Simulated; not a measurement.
The cell is SrClBr (Janus 1T monolayer); cell and atoms were relaxed with r2SCAN. The sheet's in-plane cell has a = 4.494 Å, b = 4.494 Å (γ = 120.0°), and its outermost atoms lie 2.96 Å apart along the normal. Sr has 3 Cl at 2.93 Å and 3 Br at 3.05 Å; Cl has 3 Sr at 2.93 Å; Br has 3 Sr at 3.05 Å.

```xyz
3
Lattice="4.4938 0.0000 0.0000 -2.2469 3.8917 0.0000 0.0000 0.0000 30.8879" Properties=species:S:1:pos:R:3 pbc="T T F"
Sr    0.0000    0.0000    9.0853
Cl    0.0000    2.5945   10.4377
Br    2.2469    1.2972    7.4770
```
Two periodic directions, a and b.

4 runs of a PAW code on this cell differ in the functional (and in the settings that go with it). Levels are in eV from each run's valence top; v1 is the last filled band, c1 the first empty one.

Run A, mean stress -1.4 N/m (compression positive):
```
point     v2     v1    c1    c2
    Γ   0.00   0.00  5.07  6.27
    M  -0.28  -0.18  5.46  7.00
    K  -0.42  -0.23  6.41  6.42
```

Run B, mean stress +0.3 N/m (compression positive):
```
point     v2     v1    c1    c2
    Γ   0.00   0.00  5.36  6.47
    M  -0.26  -0.17  5.70  7.19
    K  -0.40  -0.22  6.61  6.64
```

Run C, mean stress +0.1 N/m (compression positive):
```
point     v2     v1    c1    c2
    Γ   0.00   0.00  7.27  8.48
    M  -0.28  -0.18  7.73  9.30
    K  -0.44  -0.23  8.72  8.74
```

Run D, mean stress +0.1 N/m (compression positive):
```
point     v2     v1    c1    c2
    Γ   0.00   0.00  6.55  7.81
    M  -0.27  -0.17  6.98  8.55
    K  -0.43  -0.22  7.96  7.98
```

Problem. Match the runs to LDA, PBE, HSE06, PBE0.

Solution. A is LDA, B is PBE, C is PBE0, D is HSE06. In order of the gap: LDA 5.07, PBE 5.36, HSE06 6.55, PBE0 7.27 eV.

Simulation only: spin-unpolarised, and no claim that this is the phase found in nature.

The runs are scalar-relativistic, without spin-orbit coupling.

The program warns that its thresholds are loose for a hybrid's stress.

The meshes of the hybrids are coarse, so their gaps aren't converged to the digits shown.

Wall time of the runs with 3 atoms in the input: LDA single point, 5.7 s; PBE relaxation, 8.7 s; PBE band structure, 9.5 s; r2SCAN relaxation, 54 s; PBE0 single point, 5.3 min; HSE06 single point, 5.6 min. They ran on 4 threads of Intel Xeon 6975P-C (Granite Rapids), where recorded. This isn't a like-for-like benchmark. Some hosts were shared, so the times are rough. The program was a development build.
